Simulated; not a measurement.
MgHfN2 as one 4-atom ordering (R-3m) on the rocksalt lattice (r2SCAN geometry), in the program:

Space group R-3m:H (No. 166). a = 3.181 Å, b = 3.181 Å, c = 15.351 Å, α = 90.00°, β = 90.00°, γ = 120.00°
```csv
atom,site,symmetry,x,y,z
Mg,3a,-3m,0.0000,0.0000,0.0000
Hf,3b,-3m,0.3333,0.6667,0.1667
N,6c,3m,0.0000,0.0000,0.2456
```

G0W0@PBE with 168 empty bands, a screening cutoff of 140 eV and a 6×6×6 mesh (PAW, contour deformation) gives 1.871 eV over the mesh points, from a PBE gap of 1.175 eV; it sums over 191 bands with 153 plane waves in the screening and a wave cutoff of 420 eV. G0W0 values are finite-basis, finite-mesh values. Simulation only: spin-unpolarised, and no claim that this is the phase found in nature.

**Question.** Estimate the gap with empty bands 72, screening cutoff 80 eV.

**Answer.** 1.743 eV (-0.128 eV), from a Kohn-Sham gap of 1.175 eV.

**Question.** Another run gave a Kohn-Sham gap of 1.175 eV and a G0W0 gap of 1.957 eV, summing over 332 bands with 325 plane waves in the screening and a wave cutoff of 420 eV. What was changed?

**Answer.** Empty bands 309, screening cutoff 210 eV. The counts of bands and plane waves show it.

Spin-orbit coupling is left out, which matters wherever the heavy atoms make up the band edges.

Cost: 3 timed runs behind this (inputs of 4 atoms) took 3 to 26 min of wall time each, on 2 threads of Arm Neoverse V2. Launch command: `dft run input.yaml --threads 2 --pin off --max-ram 3686MiB --backend cpu --events-out ev --progress --plain --runs-dir out`. The hosts were shared with other jobs. The program was a development build.
